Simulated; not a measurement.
# Li: one contact scaled

An exercise on one series of results from a longer session: the logs are not shown, and one member is left open.

Method: DFT r²SCAN, with the methods named in each step.

1 further run of the same task is left out (it didn't finish).

## The starting structure

Symmetry: Fd-3m, No. 227, cubic system. The conventional cell has a = 5.867 Å, b = 5.867 Å, c = 5.867 Å, α = 90.00°, β = 90.00°, γ = 90.00°. Li (site symmetry -43m) has 4 Li at 2.54 Å as nearest neighbours.

Structure file:

```cif
data_structure
_symmetry_space_group_name_H-M 'Fd-3m:1'
_symmetry_Int_Tables_number 227
_cell_length_a 5.8666
_cell_length_b 5.8666
_cell_length_c 5.8666
_cell_angle_alpha 90.000
_cell_angle_beta 90.000
_cell_angle_gamma 90.000
_cell_volume 201.91
loop_
_atom_site_label
_atom_site_type_symbol
_atom_site_symmetry_multiplicity
_atom_site_Wyckoff_symbol
_atom_site_fract_x
_atom_site_fract_y
_atom_site_fract_z
_atom_site_occupancy
Li1 Li 8 b 0.00000 0.50000 0.00000 1
```

The file gives the conventional cell by its symmetry; the runs use the cell typed in the input.

Atoms are numbered in the order of the input: Li1, Li2.

The first run:

File input.yaml:

```yaml
crystal:
  lattice:
    - [0.0, 2.9332963867, 2.9332963867]
    - [2.9332963867, 0.0, 2.9332963867]
    - [2.9332963867, 2.9332963867, 0.0]
  atoms:
    - { symbol: Li, position: [-0.125, -0.125, -0.125] }
    - { symbol: Li, position: [0.125, 0.125, 0.125] }
kpoints:
  mp_grid: { grid: [9, 9, 9] }
scf:
  occupations: { method: fermi_dirac, width: 0.05 }
hamiltonian:
  xc: r2scan
  pseudopotentials: { kind: all_electron, lapw: { basis_error: 0.001 } }
output:
  forces: true
  stress: true
  eigenvalues: true
  populations: true
```

On the command line:

```bash
> dft run input.yaml --threads 1 --pin off --max-ram 2048MiB --backend cpu --events-out ev --progress --plain --runs-dir out
```

Steps of the session up to this table: The bond as given, LAPW; Shortest bond scaled by 1, crystal datasets; Shortest bond scaled by 0.94, LAPW; Shortest bond scaled by 0.88, LAPW; Shortest bond scaled by 0.76, LAPW; Shortest bond scaled by 0.76, crystal datasets; Shortest bond scaled by 0.58, LAPW; Shortest bond scaled by 0.58, crystal datasets.

One of the session's tables, all rows but one given; the rest of the session is left out.

```
                         method  length (Å)  force along the bond (eV/Å)  pressure (GPa)  largest force (eV/Å)
                           LAPW       1.473                        4.463            1.00                 4.463
                           LAPW       1.931                        1.599            0.23                 1.599
                           LAPW       2.235                        0.564            0.19                 0.564
                           LAPW       2.388                        0.228            0.18                 0.228
                           LAPW       2.540                        0.000            0.20                 0.000
                            PAW       1.473                            ?               ?                     ?
                            PAW       1.931                        1.601            0.24                 1.601
                            PAW       2.235                        0.565            0.17                 0.565
                            PAW       2.388                        0.228            0.18                 0.228
                            PAW       2.540                        0.000            0.19                 0.000
PAW (partial_waves polarizable)       1.473                        4.527            1.09                 4.527
               crystal datasets       1.473                        4.462            0.99                 4.462
               crystal datasets       1.931                        1.599            0.24                 1.599
               crystal datasets       2.540                        0.000            0.20                 0.000
```

Estimate the missing values for PAW, 1.473.

As computed: force along the bond (eV/Å): 4.538; pressure (GPa): 1.11; largest force (eV/Å): 4.538. In the column «force along the bond (eV/Å)» it is the highest.

Caveats from the session: Rows by PAW come from runs of the same series that aren't printed here. Warnings in the runs' records: crystal datasets made.

Time and hardware: 14 timed runs behind this (inputs of 2 atoms) took 1.4 to 23 s of wall time each (median 6.5 s), on one thread of Arm Neoverse V1. The hosts were shared, and the program was a development build.
